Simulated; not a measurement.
input.yaml

```yaml
crystal:
  lattice:
    - [0.0, 2.9424703791, 2.9424703791]
    - [2.9424703791, 0.0, 2.9424703791]
    - [2.9424703791, 2.9424703791, 0.0]
  atoms:
    - { symbol: Pd, position: [0.125, 0.125, 0.125], spin: -0.458 }
    - { symbol: Pd, position: [0.875, 0.875, 0.875], spin: -0.458 }
hamiltonian:
  xc: pbe
  pseudopotentials:
    kind: paw
    paw:
      Pd: "pseudopotentials/Pd.paw"
basis:
  ecutwfc: 420
  fft_grid_basis: typed
kpoints:
  mp_grid: { grid: [11, 11, 11], shift: [0, 0, 0] }
magnetization:
  spin_polarized: true
scf:
  occupations: { method: fermi_dirac, width: 0.05 }
  lower_state_search: "off"
output:
  stress: true
```

Terminal output

```
Engine: dft, x86_64-unknown-linux-gnu
Pseudopotentials: kind: paw
Pseudopotential: Pd, paw, valence charge 18, recommended cutoff 420 eV (normal) 
Functional definition: PBE
  parameter kappa = 0.804
  parameter beta = 0.06672455060314922
  exchange = pbe_x(kappa = kappa, mu = beta*pi^2/3)
  correlation = pbe_c(beta = beta)
Crystal: 2 atoms, lattice volume = 50.953 Å³
Basis set: ecut = 420 eV, 965 PW (Γ)
Bands: 23, of which v1, the nominal top of the filled ones, is band 18 counted from 1 (17 counted from 0)
Symmetry: 48 space group operations
Space group: Fd-3m (ITA 227), of the structure as read, at distance tolerance 3.7e-5 Å
Magnetic group: BNS 227.128 (UNI 1630), of the structure as read, at distance tolerance 3.7e-5 Å
k-points: 56 of 1331
Non-local potential: Pd, projectors of the file, l = 0: 2, l = 1: 2, l = 2: 2, l = 3: 1
PAW form: soft (Blöchl's): semilocal exchange-correlation on the pseudo side does not see the compensation charge
PAW one-centre angular grid: Pd, 590 points (default); XC on 64 Gauss nodes
Initial density: superposition of atomic densities (chi_scale 0.1, normalization cell)
Starting moments: Σ|m| = 0.916 μB on 2 of 2 sites
Initial wavefunctions: pseudopotential atomic-orbital guess
Functional: x = pbe(κ = 0.804, μ = 0.2195149727645171), c = pbe(β = 0.06672455060314922)
SCF iter   1: F=—  HF=-13945.495029 eV  |F-HF|=—  |Δ(HF+E_count)|=         —  Δρ=6.41e-2 (↑6.41e-2 ↓6.19e-2)  dr2=1.00e1  dr2_m=5.38e-3  M=-0.975 μB ∫|m|=0.980 μB  β_m=1.00  ethr=3.10e-3  ⟨swp⟩=5.8  Hψ=10683  notcnv=0
SCF iter   2: F=—  HF=-13943.876800 eV  |F-HF|=—  |Δ(HF+E_count)|=    1.62e0  Δρ=3.14e-2 (↑3.14e-2 ↓2.56e-2)  dr2=2.17e0  dr2_m=5.16e-3  M=-1.061 μB ∫|m|=1.089 μB  β_m=1.00  ethr=3.10e-3  ⟨swp⟩=2.2  Hψ=5139  notcnv=0
SCF iter   3: F=—  HF=-13943.443966 eV  |F-HF|=—  |Δ(HF+E_count)|=   4.33e-1  Δρ=1.03e-2 (↑1.03e-2 ↓1.01e-2)  dr2=1.15e-1  dr2_m=1.67e-3  M=-0.977 μB ∫|m|=1.012 μB  β_m=0.30  ethr=3.10e-3  ⟨swp⟩=2.1  Hψ=4461  notcnv=0
SCF iter   4: F=—  HF=-13943.440039 eV  |F-HF|=—  |Δ(HF+E_count)|=   3.93e-3  Δρ=2.67e-3 (↑2.67e-3 ↓2.29e-3)  dr2=2.73e-3  dr2_m=1.65e-3  M=-0.955 μB ∫|m|=0.989 μB  β_m=0.30  ethr=3.19e-4  ⟨swp⟩=2.0  Hψ=5492  notcnv=0  defer=4
SCF iter   5: F=—  HF=-13943.439725 eV  |F-HF|=—  |Δ(HF+E_count)|=   3.14e-4  Δρ=1.65e-3 (↑1.65e-3 ↓1.39e-3)  dr2=4.67e-4  dr2_m=8.18e-4  M=-0.955 μB ∫|m|=0.989 μB  β_m=0.30  ethr=7.57e-6  ⟨swp⟩=1.5  Hψ=3327  notcnv=0  defer=4
SCF iter   6: F=—  HF=-13943.441043 eV  |F-HF|=—  |Δ(HF+E_count)|=   1.32e-3  Δρ=9.87e-4 (↑9.40e-4 ↓9.87e-4)  dr2=6.36e-6  dr2_m=4.31e-4  M=-0.953 μB ∫|m|=0.988 μB  β_m=0.30  ethr=1.30e-6  ⟨swp⟩=2.0  Hψ=4115  notcnv=0  defer=4
SCF iter   7: F=—  HF=-13943.441230 eV  |F-HF|=—  |Δ(HF+E_count)|=   1.87e-4  Δρ=7.40e-4 (↑7.40e-4 ↓7.33e-4)  dr2=6.70e-7  dr2_m=2.53e-4  M=-0.951 μB ∫|m|=0.986 μB  β_m=0.30  ethr=1.77e-8  ⟨swp⟩=2.3  Hψ=4180  notcnv=0  defer=4
Mixer restart at iter 7: flushing history
spin-set hold released at iteration 7 (site moments contracting): the magnetisation degrees of freedom join the quasi-Newton model from the next iteration; the mixer history was flushed
SCF iter   8: F=—  HF=-13943.441322 eV  |F-HF|=—  |Δ(HF+E_count)|=   9.20e-5  Δρ=5.67e-4 (↑5.67e-4 ↓5.59e-4)  dr2=3.42e-7  dr2_m=1.48e-4  M=-0.950 μB ∫|m|=0.984 μB  β_m=0.65  ethr=2.78e-10  ⟨swp⟩=4.1  Hψ=8328  notcnv=0
SCF iter   9: F=—  HF=-13943.441426 eV  |F-HF|=—  |Δ(HF+E_count)|=   1.04e-4  Δρ=5.90e-5 (↑5.90e-5 ↓5.32e-5)  dr2=3.43e-8  dr2_m=1.46e-6  M=-0.945 μB ∫|m|=0.979 μB  β_m=0.82  ethr=2.78e-10  ⟨swp⟩=2.7  Hψ=10886  notcnv=0
iter 10 did not close the SCF: its close was put off for a magnetic moment that had not settled (scf_convergence_deferred on its scf_iter line)
SCF iter  10: F=-13943.441427 eV  HF=-13943.441427 eV  |F-HF|=1.46e-8  |Δ(HF+E_count)|=   1.34e-6  Δρ=1.74e-5 (↑9.38e-6 ↓1.74e-5)  dr2=4.02e-8  dr2_m=8.19e-8  M=-0.944 μB ∫|m|=0.977 μB  β_m=0.91  ethr=9.53e-11  ⟨swp⟩=4.0  Hψ=8225  notcnv=0
SCF iter  11: F=—  HF=-13943.441427 eV  |F-HF|=—  |Δ(HF+E_count)|=   1.64e-7  Δρ=1.83e-5 (↑1.83e-5 ↓8.90e-6)  dr2=4.02e-7  dr2_m=1.22e-8  M=-0.943 μB ∫|m|=0.977 μB  β_m=0.63  ethr=9.53e-11  ⟨swp⟩=2.3  Hψ=4854  notcnv=0  defer=4  recentre
iter 12 did not close the SCF: its close was put off for a magnetic moment that had not settled (scf_convergence_deferred on its scf_iter line)
SCF iter  12: F=-13943.441427 eV  HF=-13943.441427 eV  |F-HF|=3.00e-9  |Δ(HF+E_count)|=   9.35e-8  Δρ=3.63e-6 (↑3.63e-6 ↓2.74e-6)  dr2=1.37e-9  dr2_m=4.08e-9  M=-0.943 μB ∫|m|=0.977 μB  β_m=0.81  ethr=9.53e-11  ⟨swp⟩=2.0  Hψ=8585  notcnv=0
SCF iter  13: F=-13943.441427 eV  HF=-13943.441427 eV  |F-HF|=1.09e-11  |Δ(HF+E_count)|=   5.26e-9  Δρ=1.30e-7 (↑1.30e-7 ↓1.05e-7)  dr2=1.28e-12  dr2_m=6.23e-12  M=-0.943 μB ∫|m|=0.977 μB  ethr=3.82e-12  ⟨swp⟩=1.0  Hψ=7552  notcnv=0
SCF 1 converged in 13 iterations: F = -13943.441427 eV  dr2 = 1.28e-12
SCF converged after 13 iterations
Magnetization: -0.9433 μB (17.5284 up, 18.4716 down)
Absolute magnetization: 0.9769 μB (∫|ρ↑−ρ↓|, with the PAW one-centre terms)
Spin contamination: 0.0042 ħ² per cell (⟨S²⟩ above its minimum at these occupations)
Per-site moments (μB) at R_I (Å): [(-0.45860819614224624, 1.0511548155008288), (-0.4586081961422465, 1.0511548155008288)]
Free energy (F): -13943.441427 eV
Harris-Foulkes:  -13943.441427 eV  (|F-HF|=1.09e-11)
Internal energy: -13943.402645 eV  (E = F + TS)
E sigma→0 (E₀):  -13943.422036 eV
Entropy (-TS):   -0.038782 eV (-19.391 meV/atom)
Fermi energy:    9.386007 eV
--- Per-component energies (eV) ---
  E_band       = -634.808819
  E_kinetic    = 1026.381670
  E_local      = -5581.697801  (includes V_loc(G=0)·N_el)
  E_nonlocal   = 436.475285
  E_hartree    = 2282.053524
  E_xc         = -333.788625
  E_vxc        = -418.162244  (∫ρ·V_xc dr)
  E_paw        = -7502.261432  (= ΣΔE_a)
  E_vpaw       = -661.913316  (= ΣTr[D̂ρ^β])
  E_aug_tail   = 0.000442  (compensation charges beyond the density's cutoff)
  E_ewald      = -4270.565709
  E_smearing   = -0.038782  (= −TS)
  E_closure    = -0.000000  (closes the sum)
  Σ components = -13943.441427   (vs F -13943.441427, Δ=0.00e0)
--- Stress (GPa, compression-positive) ---
       -2.316428      -0.000000       0.000000
       -0.000000      -2.316428       0.000000
        0.000000       0.000000      -2.316428
  P = ⅓ Tr σ = -2.3164 GPa (-23.164 kbar)
```

Command:

```sh
dft run input.yaml --threads 1 --pin off --max-ram 3584MiB --backend cpu --events-out ev --progress --plain --runs-dir out
```

On 1 thread of Intel(R) Xeon(R) Platinum 8259CL CPU @ 2.50GHz (Skylake/Cascade Lake) (shared host) this took about 12 s of wall time and 12 s of CPU time.
